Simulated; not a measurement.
# VO, rocksalt type: one geometry, two states

An SCF can end in more than one state. Here VO, rocksalt type, a borrowed structure type, volume estimated, is run from each state found earlier: which lies lowest, and what else changes?

Program: an electronic-structure code. Level of theory: DFT, PBE, plane waves, PAW. These are calculated values, not measurements.

## 1. The cell

The structure is cubic, space group Fm-3m (No. 225). The conventional cell has a = 4.227 Å, b = 4.227 Å, c = 4.227 Å, α = 90.00°, β = 90.00°, γ = 90.00°. Around V (site symmetry m-3m) lie 6 O at 2.11 Å. O (site symmetry m-3m) has 6 V at 2.11 Å as nearest neighbours.

Structure file:

```xyz
4
Lattice="2.1136 2.1136 0.0000 -2.1136 2.1136 0.0000 0.0000 0.0000 4.2273" Properties=species:S:1:pos:R:3 pbc="T T T"
V     0.0000    0.0000    0.0000
V     0.0000    2.1136    2.1136
O     0.0000    0.0000    2.1136
O     0.0000    2.1136    0.0000
```

The states: A, V1 down, V2 up (collinear spin); B, no atom with a moment over 0.3 μB (no spin polarisation). Each run reads its own saved solution as saved_state.

## 2. Run from state A

The input, input.yaml:

```yaml
crystal:
  lattice:
    - [2.11363463, 2.11363463, 0.0]
    - [-2.11363463, 2.11363463, 0.0]
    - [0.0, 0.0, 4.22726926]
  atoms:
    - { symbol: V, position: [0.0, 0.0, 0.0], spin: 2.0 }
    - { symbol: V, position: [0.5, 0.5, 0.5], spin: 2.0 }
    - { symbol: O, position: [0.0, 0.0, 0.5] }
    - { symbol: O, position: [0.5, 0.5, 0.0] }
  symmetry: { detect: false, time_reversal: true }
kpoints:
  mp_grid: { grid: [8, 8, 5], shift: [0, 0, 0] }
  band_path:
    path:
      - [0.0, 0.0, 0.0]
      - [0.5, 0.5, 0.0]
      - [0.625, 0.375, 0.25]
      - [0.75, 0.0, 0.0]
      - [0.0, 0.0, 0.0]
      - [0.5, 0.0, 0.5]
      - [0.75, 0.25, 0.0]
      - [0.5, 0.5, 0.0]
    npoints: 8
magnetization:
  spin_polarized: true
scf:
  occupations: { method: fermi_dirac }
  lower_state_search: "off"
  max_iter: 200
hamiltonian:
  pseudopotentials: { kind: paw }
  xc: pbe
basis:
  ecutwfc: 420
  fft_grid_basis: typed
output:
  forces: true
  stress: true
  eigenvalues: true
  bader: true
  populations: true
  elf: true
  write_potential: true
  volumetric_format: npy
  dos:
    e_range: [-12, 8]
    de: 0.05
    projected: { site_lists: { O: [O], V: [V] } }
checkpoint:
  read: saved_state
```

What it wrote, cut to the lines that bear on the results:

```text
Warning: checkpoint.read: basis.xc_grid differs: saved 1, current 2 (points along each axis for each point of the dense box; where the key is left out runs that use forces, runs that use the stress, dielectric runs by a finite field, finite-displacement phonons, runs of [...]
Warning: RAYON_NUM_THREADS=1 ignored (pool sized by the plan → 1); use --threads N
[...]
Pseudopotentials: kind: paw
Pseudopotential: V, paw, valence charge 13, recommended cutoff 420 eV (normal), V.paw
Pseudopotential: O, paw, valence charge 6, recommended cutoff 420 eV (normal), O.paw
Functional definition: PBE
[...]
Crystal: 4 atoms, lattice volume = 37.770 Å³
Basis set: ecut = 420 eV, 699 PW (Γ), exchange–correlation on 40×40×60 points (8 copies of the dense FFT grid, shifted against one another)
Bands: 26, of which v1, the nominal top of the filled ones, is band 19 counted from 1 (18 counted from 0)
Symmetry: 1 space group operations
k-points: 162 of 320 (time reversal used)
[...]
Starting moments: Σ|m| = 4 μB on 2 of 4 sites; this step starts from the density that it was given
[...]
SCF iter   1: F=—  HF=-6960.940585 eV  |F-HF|=—  |Δ(HF+E_count)|=         —  Δρ=9.05e-3 (↑7.51e-3 ↓9.05e-3)  dr2=2.42e-3  dr2_m=1.59e-2  M=0.003 μB ∫|m|=4.402 μB  β_m=0.30  ethr=6.37e-6  ⟨swp⟩=2.0  Hψ=40725  notcnv=0
[...]
spin=Collinear: Kerker preconditioning applied to the charge; magnetization (m = ρ↑ − ρ↓) channel mixes plain (no charge-response kernel on spin).
[...]
spin-set hold released at iteration 8 (site moments contracting): the magnetisation degrees of freedom join the quasi-Newton model from the next iteration; the mixer history was flushed
[...]
WARN: the starting moments were not kept: 1 of 2 ended reversed and 1 kept their direction, counting a site from 0.1 of the cell's largest site moment. The largest reversed, site 0 (counted from 0, in the order of the report's site_moments_mub), started with +2.0 μB and closes at -1.7e0 [...]
NSCF: frozen V_eff on 57 k-points
SCF converged after 14 iterations
Magnetization: -0.0000 μB (19.0000 up, 19.0000 down)
Absolute magnetization: 4.3359 μB (∫|ρ↑−ρ↓|, with the PAW one-centre terms)
Spin contamination: 1.9055 ħ² per cell (⟨S²⟩ above its minimum at these occupations)
Per-site moments (μB) at R_I (Å): [(-1.6844772933190453, 0.871874284875), (1.6844518949247784, 0.871874284875), (0.023205939200156435, 0.871874284875), (-0.02320128335947708, 0.871874284875)]
Free energy (F): -6961.111454 eV
[...]
E sigma→0 (E₀):  -6961.079833 eV
Entropy (-TS):   -0.063242 eV (-15.811 meV/atom)
Fermi energy:    17.457009 eV
[...]
--- Forces (eV/Å), atoms counted from 1 ---
  atom   1  V     -0.00000003    -0.00000005     0.00000002
  atom   2  V     -0.00000001    -0.00000000     0.00000001
  atom   3  O      0.00000000    -0.00000000    -0.00000001
  atom   4  O      0.00000000     0.00000000    -0.00000001
[...]
--- Stress (GPa, compression-positive) ---
        6.218921      -0.000031       0.000010
       -0.000012       6.218921       0.000022
       -0.000016      -0.000002       5.162887
  P = ⅓ Tr σ = 5.8669 GPa (58.669 kbar)
--- Band table (eV; the first three rows and the last of 324) ---
[... band rows left out ...]
[...]
--- Löwdin populations: 4 sites ---
  site symbol       q [e]    m [muB]
     0      V     12.1385    -2.1690
     1      V     12.1385     2.1689
     2      O      6.7763     0.0170
     3      O      6.7763    -0.0170
  spilling = 0.004484 (of n_electrons = 38.000000)
--- Bader charges: 4 sites ---
  site symbol  charge [e]  shift [e]    m [muB]
     0      V      1.4180     0.0020    -2.0029
     1      V      1.4180     0.0020     2.0028
     2      O     -1.4180     0.0020     0.0600
     3      O     -1.4180     0.0020    -0.0600
  estimated error of the sums over rays = 3.8e-4 e
```

Wall time 70 s (1 thread of an x86-64 CPU, shared host); peak memory 0.57 GiB.

## 3. What state A looks like

States per cell by energy window, from dos.tsv and pdos.tsv (tetrahedra; eV from the Fermi level):

```
from    to  total    up  down   O p   V d
-8.0  -7.0   4.69  2.34  2.34  3.66  0.90
-7.0  -6.0   3.44  1.72  1.72  2.87  0.50
-6.0  -5.0   0.29  0.15  0.15  0.26  0.03
-5.0  -4.0   0.00  0.00  0.00  0.00  0.00
-4.0  -3.0   0.08  0.04  0.04  0.00  0.07
-3.0  -2.0   0.75  0.38  0.38  0.06  0.68
-2.0  -1.0   2.12  1.06  1.06  0.20  1.89
-1.0   0.0   3.01  1.51  1.51  0.25  2.72
 0.0   1.0   2.27  1.14  1.14  0.10  2.06
```

The bands computed are complete only to about 1.9 eV above the Fermi level.

Gathered by element (positive charge: electrons given up): Löwdin charges also hold the electrons that the projection spills.

```
element  atoms  Bader charge (e)  Bader volume (Å³)  Löwdin charge (e)  Bader moment, size (μB)
      V      2             +1.42                8.9              +0.86                     2.00
      O      2             -1.42                9.9              -0.78                     0.06
```

The Löwdin projection spills 0.4 % of the electrons and depends on the orbitals chosen; where it disagrees with Bader's partition, neither is an observable.

The main site moments: V1 down, V2 up.

## 4. State B: the run

The input, input.yaml:

```yaml
crystal:
  lattice:
    - [2.11363463, 2.11363463, 0.0]
    - [-2.11363463, 2.11363463, 0.0]
    - [0.0, 0.0, 4.22726926]
  atoms:
    - { symbol: V, position: [0.0, 0.0, 0.0] }
    - { symbol: V, position: [0.5, 0.5, 0.5] }
    - { symbol: O, position: [0.0, 0.0, 0.5] }
    - { symbol: O, position: [0.5, 0.5, 0.0] }
kpoints:
  mp_grid: { grid: [8, 8, 5], shift: [0, 0, 0] }
magnetization:
  spin_polarized: false
scf:
  occupations: { method: fermi_dirac }
  lower_state_search: "off"
  max_iter: 200
hamiltonian:
  pseudopotentials: { kind: paw }
  xc: pbe
basis:
  ecutwfc: 420
  fft_grid_basis: typed
output:
  forces: true
  stress: true
  eigenvalues: true
  bader: true
  populations: true
  elf: true
  write_potential: true
  volumetric_format: npy
  dos:
    e_range: [-12, 8]
    de: 0.05
    projected: { site_lists: { O: [O], V: [V] } }
checkpoint:
  read: saved_state
```

What it wrote, cut to the lines that bear on the results:

```text
Warning: checkpoint.read: basis.xc_grid differs: saved 1, current 2 (points along each axis for each point of the dense box; where the key is left out runs that use forces, runs that use the stress, dielectric runs by a finite field, finite-displacement phonons, runs of [...]
Warning: RAYON_NUM_THREADS=1 ignored (pool sized by the plan → 1); use --threads N
[...]
[... 4 set-up lines as earlier in the session ...]
[...]
Crystal: 4 atoms, lattice volume = 37.770 Å³
Basis set: ecut = 420 eV, 699 PW (Γ), exchange–correlation on 40×40×60 points (8 copies of the dense FFT grid, shifted against one another)
Bands: 23, of which v1, the nominal top of the filled ones, is band 19 counted from 1 (18 counted from 0)
Symmetry: 32 space group operations
Space group: Fm-3m (ITA 225), of the structure as read, at distance tolerance 3.4e-5 Å
k-points: 45 of 320
[...]
SCF converged after 6 iterations
Free energy (F): -6960.450665 eV
[...]
E sigma→0 (E₀):  -6960.362851 eV
Entropy (-TS):   -0.175628 eV (-43.907 meV/atom)
Fermi energy:    17.528528 eV
[...]
--- Forces (eV/Å), atoms counted from 1 ---
  atom   1  V     -0.00000000    -0.00000000     0.00000000
  atom   2  V     -0.00000000    -0.00000000     0.00000000
  atom   3  O      0.00000000    -0.00000000    -0.00000000
  atom   4  O     -0.00000000    -0.00000000     0.00000000
[...]
--- Stress (GPa, compression-positive) ---
       -6.301091      -0.000000       0.000000
       -0.000000      -6.301091       0.000000
        0.000000       0.000000      -6.459846
  P = ⅓ Tr σ = -6.3540 GPa (-63.540 kbar)
--- Band table (eV; the first three rows and the last of 45) ---
[... band rows left out ...]
[...]
--- Löwdin populations: 4 sites ---
  site symbol       q [e]
     0      V     12.1740
     1      V     12.1740
     2      O      6.7361
     3      O      6.7361
  spilling = 0.004733 (of n_electrons = 38.000000)
--- Bader charges: 4 sites ---
  site symbol  charge [e]  shift [e]
     0      V      1.4289     0.0020
     1      V      1.4289     0.0020
     2      O     -1.4289     0.0020
     3      O     -1.4289     0.0020
  estimated error of the sums over rays = 3.6e-4 e
```

Wall time 22 s (1 thread of an x86-64 CPU, shared host); peak memory 0.37 GiB.

## 5. What state B looks like

Counts of states in windows (eV from the Fermi level; tetrahedra), total and projected:

```
from    to  total   O p   V d
-8.0  -7.0   5.48  4.28  1.07
-7.0  -6.0   2.68  2.25  0.37
-6.0  -5.0   0.16  0.15  0.01
-5.0  -4.0   0.00  0.00  0.00
-4.0  -3.0   0.08  0.00  0.08
-3.0  -2.0   0.72  0.06  0.65
-2.0  -1.0   1.85  0.16  1.66
-1.0   0.0   3.04  0.22  2.77
```

The bands computed are complete only to about 1.1 eV above the Fermi level.

By element, from the tables in the log (a charge is positive for electrons lost): Löwdin charges also hold the electrons that the projection spills.

```
element  atoms  Bader charge (e)  Bader volume (Å³)  Löwdin charge (e)
      V      2             +1.43                9.0              +0.83
      O      2             -1.43                9.9              -0.74
```

Löwdin charges rest on a small set of atomic orbitals that misses 0.5 % of the electrons, so they need not add up to the cell's charge and can differ from Bader's even in sign.

## 6. Results

```
state  free energy (meV/atom)  largest site moment (μB)  size of the net moment (μB/cell)  gap (eV)  pressure (GPa)  largest force (eV/Å)  SCF cycles
    A                     0.0                      1.68                              0.00     metal             5.9                  0.00          14
    B                   165.2                         –                                 –     metal            -6.4                  0.00           6
```

What this shows: State A lies lowest, 165.2 meV per atom under state B. At the same volume their pressures differ by 12.2 GPa, the state with the larger moments having the higher pressure, so it wants the larger volume. Not all runs allow spin: where it is off, the gap in energy is mostly the cost of forbidding moments, not two ends of one search.

Caveats: a 3d oxide or halide that comes out metallic without a U or exact exchange, which may be an insulator in nature.
